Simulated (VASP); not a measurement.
**SiS2: single point with r2SCAN**

SiS2:

```
Si S
1.0
     1.63302    0.94282    5.90283
    -1.63302    0.94282    5.90283
     0.00000   -1.88565    5.90283
Si S
1 2
Direct
  0.00000 0.00000 0.00000
  0.25910 0.25910 0.25910
  0.74090 0.74090 0.74090
```

The cell was built by a generator and needn't be a form met in nature.

The cell isn't the ideal one: hydrostatic strain -0.5%.

```json
{
 "Program": "VASP 6.6.1",
 "Task": "single point",
 "Functional": "r2SCAN",
 "Potentials or basis": "VASP PAW PBE potentials, release 64 (Si, S)",
 "Cutoff": "520 eV",
 "k mesh": "10 × 10 × 10",
 "Occupations": "gaussian, width 0.01 eV",
 "Spin": "no spin polarisation",
 "Dipole correction": "no",
 "Further INCAR settings": "ALGO = Normal; EDIFF = 1e-06; NBANDS = 15"
}
```

The pressure is 1.5 GPa and the largest force is 0.074 eV/Å. The band gap on the k mesh is 1.54 eV, indirect (least direct gap 2.13 eV).

Forces on the atoms (eV/Å):
```
Si   0.000  0.000  0.000
S    0.000  0.000  0.074
S    0.000  0.000 -0.074
```

Stress tensor (GPa, compression positive):
```
1.79 0.00 0.00
0.00 1.79 0.00
0.00 0.00 0.81
```

Levels at points of the mesh, in eV from the valence-band top:
| k point | band 5 | band 6 | band 7 | band 8 | band 9 | band 10 | band 11 | band 12 |
| --- | --- | --- | --- | --- | --- | --- | --- | --- |
| (0.00, 0.00, 0.00) | -0.51 | -0.36 | -0.36 | -0.22 | 4.60 | 5.18 | 5.66 | 5.66 |
| (0.50, 0.00, 0.00) | -3.14 | -2.82 | -1.64 | -0.74 | 1.96 | 5.30 | 6.64 | 7.88 |
| (0.50, 0.50, 0.00) | -3.20 | -2.63 | -0.71 | -0.59 | 1.54 | 5.14 | 5.88 | 6.71 |
| (0.50, 0.50, 0.50) | -0.47 | -0.47 | -0.42 | -0.42 | 5.02 | 5.28 | 5.71 | 5.71 |

Run time: 8.7 min on 1 thread of Intel(R) Xeon(R) 6975P-C (Granite Rapids) (shared host), peak memory 0.37 GiB.

Caveat: the PAW data sets were made with another functional, which shifts forces and pressure a little. A k mesh can miss the band edges.
